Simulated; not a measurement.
**What a trial cell of CaGe3 relaxes into**

These are results of DFT PBE, scalar-relativistic, plane waves, PAW, not measurements. Cutoff 420 eV, Γ-centred k mesh, Gaussian smearing, no spin polarisation in the final step.

The start puts CaGe3 on the TiAl3 (D0_22) structure type (I4/mmm, No. 139), with Ca in place of Ti, Ge in place of Al, at a guessed volume.

```yaml
crystal:
  lattice:
    - [-2.12534, 2.12534, 4.74752]
    - [2.12534, -2.12534, 4.74752]
    - [2.12534, 2.12534, -4.74752]
  atoms:
    - { symbol: Ca, position: [0.00000, 0.00000, 0.00000] }
    - { symbol: Ge, position: [0.50000, 0.50000, 0.00000] }
    - { symbol: Ge, position: [0.25000, 0.75000, 0.50000] }
    - { symbol: Ge, position: [0.75000, 0.25000, 0.50000] }
```

Cell and atoms relax at zero pressure; the relaxation can't lower the symmetry of the start.

Formation energies are uncorrected and refer to the elements' standard structures at the same level.

**Question.** Which crystal results?

**Answer.** It keeps I4/mmm (No. 139). The result has the TiAl3 (D0_22) structure. Conventional cell: a = 4.288 Å, c = 9.068 Å. Ca is coordinated by 12 Ge at 3.03–3.12 Å; around Ge on Wyckoff site b (1 atom of the primitive cell) lie 4 Ca at 3.03 Å and 8 Ge at 3.12 Å; Ge on Wyckoff site d (2 atoms of the primitive cell) has 8 Ge at 3.03–3.12 Å and 4 Ca at 3.12 Å.

```
Ca Ge
1.0
    -2.14414    2.14414    4.53414
     2.14414   -2.14414    4.53414
     2.14414    2.14414   -4.53414
Ca Ge
1 3
Direct
  0.00000 0.00000 0.00000
  0.50000 0.50000 0.00000
  0.25000 0.75000 0.50000
  0.75000 0.25000 0.50000
```

**Question.** What are its volume, energy, density and gap?

**Answer.** The volume per atom is 20.85 Å³ and the density is 5.14 g/cm³. The energy over the elements is -0.17 eV/atom. The gap on the 16×16×16 mesh is 0 eV (a metal).

The final run used a 16×16×16 mesh on its 4-atom cell and 0.10 eV smearing. The k mesh leaves about 4 meV/atom of noise in metals. A structure relaxed within its symmetry needn't be a true minimum.

Cost: 2 runs of about 3.3 core-minutes in all, on Intel Xeon Platinum 8488C (Sapphire Rapids) (shared hosts).